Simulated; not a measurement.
## Sc2C: relaxation of cell and atoms with PBEsol

Sc2C:

```xyz
3
Lattice="0.0000 2.8209 2.8209 2.8209 0.0000 2.8209 2.8209 2.8209 0.0000" Properties=species:S:1:pos:R:3 pbc="T T T"
Sc    4.2314    4.2314    4.2314
Sc    1.4105    1.4105    1.4105
C     0.0000    0.0000    0.0000
```

The cell was built by a generator and needn't be a form met in nature.

```yaml
Program: an electronic-structure code
Task: relaxation of cell and atoms
Functional: PBEsol
Potentials_or_basis: built-in PAW
Cutoff: "420 eV (not typed: the program's choice for these potentials)"
k_mesh: 8 × 8 × 8
Occupations: fermi-dirac, width 0.05 eV
Spin: no spin polarisation
```

| Item | Value |
| --- | --- |
| Relaxed volume | 14.48 Å³/atom |
| Relaxed cell | a = 3.946 Å, b = 3.946 Å, c = 3.946 Å, α = 60.00°, β = 60.00°, γ = 60.00° |
| Space group after relaxing (to 0.05 Å) | Fm-3m (No. 225) |
| Energy gained by relaxing | 6.3 meV/atom |
| Ionic steps | 5 |
| Pressure after relaxing | 0.0 GPa |
| Band gap on the k mesh | none (metal or under the smearing width) |

Step by step:
| step | energy change (eV) | largest force (eV/Å) | volume (Å³) |
| --- | --- | --- | --- |
| 1 | 0.0000 | 0.0000 | 44.90 |
| 2 | -0.0179 | 0.0000 | 42.94 |
| 3 | -0.0198 | 0.0000 | 43.46 |
| 4 | -0.0198 | 0.0000 | 43.43 |
| 5 | -0.0188 | 0.0000 | 43.43 |

Final structure:
```cif
data_structure
_symmetry_space_group_name_H-M 'P 1'
_symmetry_Int_Tables_number 1
_cell_length_a 3.9456
_cell_length_b 3.9456
_cell_length_c 3.9456
_cell_angle_alpha 60.000
_cell_angle_beta 60.000
_cell_angle_gamma 60.000
_cell_volume 43.43
loop_
_atom_site_label
_atom_site_type_symbol
_atom_site_fract_x
_atom_site_fract_y
_atom_site_fract_z
_atom_site_occupancy
Sc1 Sc 0.75000 0.75000 0.75000 1
Sc2 Sc 0.25000 0.25000 0.25000 1
C1 C 0.00000 0.00000 0.00000 1
```

Levels at points of the mesh, in eV from the Fermi level:
| k point | band 10 | band 11 | band 12 | band 13 | band 14 | band 15 | band 16 | band 17 |
| --- | --- | --- | --- | --- | --- | --- | --- | --- |
| (0.00, 0.00, 0.00) | -3.49 | -3.49 | -3.49 | -0.69 | -0.69 | 0.90 | 4.69 | 4.69 |
| (0.00, 0.00, -0.50) | -3.85 | -2.47 | -2.47 | 1.06 | 1.06 | 1.22 | 2.41 | 2.41 |
| (0.00, -0.50, -0.50) | -4.20 | -1.65 | -1.65 | -1.53 | 0.20 | 0.38 | 3.04 | 3.04 |

It took 3.7 s on 2 threads of Arm Neoverse V2, with other jobs on the host, peak memory 0.32 GiB.

Caveat: the plane-wave basis is chosen anew once the cell has moved, so the energies of steps on either side of that aren't comparable; the PAW data sets come from PBE, with cores solved anew for the run's functional, which leaves a small shift of forces and pressure.
